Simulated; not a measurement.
A plane-wave DFT run (scalar-relativistic PAW potentials unless the input names others): input and command.

```yaml
crystal:
  lattice:
    - [6.1912104488, 0.0, 0.0]
    - [-3.0956052244, 5.3617455288, 0.0]
    - [0.0, 0.0, 4.8659601408]
  atoms:
    - { symbol: Cs, position: [0.0, 0.0, 0.0] }
    - { symbol: Br, position: [0.5, 0.0, 0.5] }
    - { symbol: Br, position: [0.5, 0.5, 0.5] }
    - { symbol: Br, position: [0.0, 0.5, 0.5] }
basis:
  ecutwfc: 420
kpoints:
  mp_grid: { grid: [12, 12, 10] }
hamiltonian:
  xc: pbe
  hubbard: { sites: [{ species: Cs, l: p, u_eff: -5.0 }] }
scf:
  occupations: { method: gaussian, width: 0.1 }
  max_iter: 80
output:
  forces: true
  eigenvalues: true
  stress: true
```

```bash
dft run input.yaml --threads 1 --pin off --max-ram 2560MiB --backend cpu --events-out ev --progress --plain --runs-dir out
```

Abridged log:
```
Cs: projections on atomic orbitals take those of the free atom [Kr 4d10] 5s2 5p6 6s1, of charge +0.00 (hamiltonian.pseudopotentials.projection_atoms); the dataset's partial waves leave at most 8.5e-6 of an orbital's norm unspanned inside its sphere
Cs: the file doesn't list 6p, so it is added from the neutral free atom; the dataset's partial waves leave at most 1.9e-4 of an orbital's norm unspanned inside its sphere
Br: projections on atomic orbitals take those of the free atom [Ar 3d10] 4s2 4p5, of charge +0.00 (hamiltonian.pseudopotentials.projection_atoms); the dataset's partial waves leave at most 2.8e-6 of an orbital's norm unspanned inside its sphere
Pseudopotentials: kind: paw
Pseudopotential: Cs, paw, valence charge 9, recommended cutoff 420 eV (normal)
Pseudopotential: Br, paw, valence charge 7, recommended cutoff 420 eV (normal)
Functional definition: PBE
Crystal: 4 atoms, lattice volume = 161.529 Å³
Basis set: ecut = 420 eV, 3143 PW (Γ), exchange–correlation on 90×90×72 points (8 copies of the dense FFT grid, shifted against one another)
Bands: 19, of which v1, the nominal top of the filled ones, is band 15 counted from 1 (14 counted from 0)
Symmetry: 24 space group operations
Space group: P6/mmm (ITA 191), of the structure as read, at distance tolerance 5.4e-5 Å
k-points: 114 of 1440
Initial density: superposition of atomic densities (chi_scale 0.1, normalization cell, long waves kept (reshape's long-wave potential 0.00 eV rms))
Initial wavefunctions: pseudopotential atomic-orbital guess
Functional: x = pbe(κ = 0.804, μ = 0.21951497), c = pbe(β = 0.06672455)
SCF iter   1: F=—  HF=-14027.161086 eV  |F-HF|=—  |Δ(HF+E_count)|=         —  Δρ=3.26e-2  dr2=4.49e0  ethr=3.10e-3  ⟨swp⟩=6.6  Hψ=12362  notcnv=0
SCF iter   2: F=—  HF=-14025.815500 eV  |F-HF|=—  |Δ(HF+E_count)|=    1.35e0  Δρ=1.81e-2  dr2=1.86e0  ethr=3.10e-3  ⟨swp⟩=3.9  Hψ=5389  notcnv=0  defer=11
SCF iter   3: F=—  HF=-14024.931955 eV  |F-HF|=—  |Δ(HF+E_count)|=   8.84e-1  Δρ=5.00e-3  dr2=1.56e-1  ethr=3.10e-3  ⟨swp⟩=3.9  Hψ=4988  notcnv=0  defer=11
SCF iter   4: F=—  HF=-14024.864710 eV  |F-HF|=—  |Δ(HF+E_count)|=   6.72e-2  Δρ=1.69e-3  dr2=5.99e-3  ethr=5.19e-4  ⟨swp⟩=3.4  Hψ=5134  notcnv=0  defer=7
SCF iter   5: F=—  HF=-14024.866376 eV  |F-HF|=—  |Δ(HF+E_count)|=   1.67e-3  Δρ=2.85e-4  dr2=1.91e-4  ethr=2.00e-5  ⟨swp⟩=2.7  Hψ=4570  notcnv=0  defer=7
SCF iter   6: F=—  HF=-14024.866677 eV  |F-HF|=—  |Δ(HF+E_count)|=   3.01e-4  Δρ=6.22e-5  dr2=1.68e-5  ethr=6.37e-7  ⟨swp⟩=2.2  Hψ=3522  notcnv=0  defer=7
SCF iter   7: F=—  HF=-14024.866758 eV  |F-HF|=—  |Δ(HF+E_count)|=   8.07e-5  Δρ=1.75e-5  dr2=1.10e-6  ethr=5.59e-8  ⟨swp⟩=2.0  Hψ=3575  notcnv=0  defer=7
SCF iter   8: F=-14024.866761 eV  HF=-14024.866761 eV  |F-HF|=1.33e-7  |Δ(HF+E_count)|=   2.51e-6  Δρ=4.21e-6  dr2=5.06e-8  ethr=3.33e-10  ⟨swp⟩=9.0  Hψ=14355  notcnv=0
SCF 1 converged in 8 iterations: F = -14024.866761 eV  dr2 = 5.06e-8
SCF converged after 8 iterations
Free energy (F): -14024.866761 eV
Harris-Foulkes:  -14024.866761 eV  (|F-HF|=1.33e-7)
Internal energy: -14024.859791 eV  (E = F + TS)
E sigma→0 (E₀):  -14024.863276 eV
Entropy (-TS):   -0.006970 eV (-1.742 meV/atom)
Fermi energy:    2.470178 eV
--- Forces (eV/Å), atoms counted from 1 ---
  atom   1  Cs     0.00000000     0.00000000     0.00000000
  atom   2  Br     0.00000000     0.00000000     0.00000000
  atom   3  Br     0.00000000     0.00000000     0.00000000
  atom   4  Br     0.00000000     0.00000000     0.00000000
--- Stress (GPa, compression-positive) ---
       -0.082519       0.000000       0.000000
        0.000000      -0.082519       0.000000
        0.000000       0.000000      -0.943261
  P = ⅓ Tr σ = -0.3694 GPa (-3.694 kbar)
Occupation matrices written to <dir>
```

Q: What should be changed?

A: The fault is an enormous or negative U (hamiltonian.hubbard: not typed → {"sites": [{"species": "Cs", "l": "p", "u_eff": -5.0}]}, the first being the value of the sound run). Setting it back cures it. The run converged all the same, with an energy at zero smearing 378 meV/atom below the reference's (the Hamiltonian itself differs), pressure -0.37 GPa, largest force 0.000 eV/Å, no gap on the mesh, so convergence alone doesn't show that an input is right. A reference run on usual settings, whose relaxation ended at this geometry, converged, and the end of its own relaxation has pressure 0.00 GPa, largest force 0.000 eV/Å, no gap on the mesh.

It took 29 s on 1 thread of Arm Neoverse V1 (shared host), peak memory 0.76 GiB.